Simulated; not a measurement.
input.yaml

```yaml
crystal:
  lattice:
    - [0.0, 2.8839375528, 2.8839375528]
    - [2.8839375528, 0.0, 2.8839375528]
    - [2.8839375528, 2.8839375528, 0.0]
  atoms:
    - { symbol: Ca, position: [0.0, 0.0, 0.0] }
hamiltonian:
  xc: rpbe
  pseudopotentials:
    kind: paw
    paw:
      Ca: "pseudopotentials/Ca.paw"
basis:
  ecutwfc: 420
  fft_grid_basis: typed
kpoints:
  mp_grid: { grid: [16, 16, 16], shift: [0, 0, 0] }
magnetization:
  spin_polarized: false
scf:
  occupations: { method: fermi_dirac, width: 0.1 }
output:
  stress: true
```

Output

```
Engine: dft, x86_64-unknown-linux-gnu
Pseudopotentials: kind: paw
Pseudopotential: Ca, paw, valence charge 10, recommended cutoff 420 eV (normal) 
Functional definition: RPBE
  parameter kappa = 0.804
  parameter beta = 0.06672455060314922
  exchange = rpbe_x(kappa = kappa, mu = beta*pi^2/3)
  correlation = pbe_c(beta = beta)
Crystal: 1 atoms, lattice volume = 47.972 Å³
Basis set: ecut = 420 eV, 941 PW (Γ)
Bands: 9, of which v1, the nominal top of the filled ones, is band 5 counted from 1 (4 counted from 0)
Symmetry: 48 space group operations
Space group: Fm-3m (ITA 225), of the structure as read, at distance tolerance 3.6e-5 Å
k-points: 145 of 4096
Non-local potential: Ca, projectors of the file, l = 0: 3, l = 1: 2, l = 2: 2
PAW form: soft (Blöchl's): semilocal exchange-correlation on the pseudo side does not see the compensation charge
PAW frozen core: Ca, regenerated for the run's functional, and the local potential with it (the file was generated under x = pbe(κ = 0.804, μ = 0.2195149727645171), c = pbe(β = 0.06672455060314922))
PAW one-centre angular grid: Ca, 110 points (default); XC on 64 Gauss nodes
Initial density: superposition of atomic densities (neutral atoms: chi_scale 0, normalization atom), corrected by the library's trained network
Initial wavefunctions: pseudopotential atomic-orbital guess
Functional: x = rpbe, c = pbe(β = 0.06672455060314922)
SCF iter   1: F=—  HF=-1821.222188 eV  |F-HF|=—  |Δ(HF+E_count)|=         —  Δρ=1.66e-3  dr2=1.49e-3  ethr=1.77e-3  ⟨swp⟩=5.7  Hψ=10576  notcnv=0
SCF iter   2: F=—  HF=-1821.222661 eV  |F-HF|=—  |Δ(HF+E_count)|=   4.73e-4  Δρ=1.06e-3  dr2=7.12e-4  ethr=1.49e-5  ⟨swp⟩=1.5  Hψ=2592  notcnv=0
SCF iter   3: F=—  HF=-1821.222860 eV  |F-HF|=—  |Δ(HF+E_count)|=   1.99e-4  Δρ=2.27e-4  dr2=5.74e-5  ethr=7.12e-6  ⟨swp⟩=1.0  Hψ=1313  notcnv=0
SCF iter   4: F=—  HF=-1821.222843 eV  |F-HF|=—  |Δ(HF+E_count)|=   1.68e-5  Δρ=1.04e-4  dr2=2.40e-6  ethr=5.74e-7  ⟨swp⟩=2.6  Hψ=2135  notcnv=0
SCF iter   5: F=—  HF=-1821.222844 eV  |F-HF|=—  |Δ(HF+E_count)|=   5.90e-7  Δρ=2.64e-5  dr2=6.62e-7  ethr=2.40e-8  ⟨swp⟩=2.3  Hψ=1719  notcnv=0
SCF iter   6: F=-1821.222844 eV  HF=-1821.222844 eV  |F-HF|=3.54e-8  |Δ(HF+E_count)|=   1.91e-7  Δρ=8.14e-6  dr2=6.94e-8  ethr=1.00e-9  ⟨swp⟩=2.7  Hψ=4199  notcnv=0
SCF 1 converged in 6 iterations: F = -1821.222844 eV  dr2 = 6.94e-8
SCF converged after 6 iterations
Free energy (F): -1821.222844 eV
Harris-Foulkes:  -1821.222844 eV  (|F-HF|=3.54e-8)
Internal energy: -1821.181459 eV  (E = F + TS)
E sigma→0 (E₀):  -1821.202151 eV
Entropy (-TS):   -0.041385 eV (-41.385 meV/atom)
Fermi energy:    4.207255 eV
--- Per-component energies (eV) ---
  E_band       = -185.488132
  E_kinetic    = 274.586475
  E_local      = -885.975009  (includes V_loc(G=0)·N_el)
  E_nonlocal   = 62.376681
  E_hartree    = 298.147230
  E_xc         = -136.090383
  E_vxc        = -168.963326  (∫ρ·V_xc dr)
  E_paw        = -861.864022  (= ΣΔE_a)
  E_vpaw       = -63.800870  (= ΣTr[D̂ρ^β])
  E_aug_tail   = -0.000006  (compensation charges beyond the density's cutoff)
  E_ewald      = -572.311182
  E_core_change = -0.051242  (= ΣΔE_core)
  E_smearing   = -0.041385  (= −TS)
  E_closure    = 0.000000  (closes the sum)
  Σ components = -1821.222844   (vs F -1821.222844, Δ=0.00e0)
--- Stress (GPa, compression-positive) ---
       -1.084705       0.000000      -0.000000
       -0.000000      -1.084705      -0.000000
        0.000000      -0.000000      -1.084705
  P = ⅓ Tr σ = -1.0847 GPa (-10.847 kbar)
```

The RPBE equation of state behind this took 3.2 s (wall time) on one thread (processor not recorded). The program was a development build.
